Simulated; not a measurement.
TiTe:

```
Ti Te
1.0
     0.00000    3.05007    3.05007
     3.05007    0.00000    3.05007
     3.05007    3.05007    0.00000
Ti Te
1 1
Direct
  0.50000 0.50000 0.50000
  0.00000 0.00000 0.00000
```

The cell comes from a database or a generator and needn't be the stable form of this composition.

Base run:

```yaml
Program: an electronic-structure code
Functional: PBE
Potentials_or_basis: built-in PAW
Cutoff: 420 eV
Density_cutoff: 1680 eV
k_mesh: 8 × 8 × 8
Occupations: fermi-dirac, width 0.05 eV
Spin: no spin polarisation
Hubbard_terms: Ti d U = 3 eV
```

Its results: band gap on the k mesh none (metal or under the smearing width); pressure -8.4 GPa.

Question: The run is repeated on the same cell with these changes: hubbard terms from Ti d U = 3 eV to Ti d U = 2 eV. What comes out?

Answer: Band gap on the k mesh none (metal or under the smearing width); pressure -9.3 GPa.

Caveats: U without spin polarisation on a metal has little footing; the U is typed as a test and isn't derived for this compound.

Not every run made on this cell is shown here.

Of two timed runs behind this (PBE+U single point; inputs of 2 atoms), the shorter took 1.9 s of wall time and the longer 2.1 s, on 2 threads of Arm Neoverse V2. The hosts were shared, and the program was a development build.
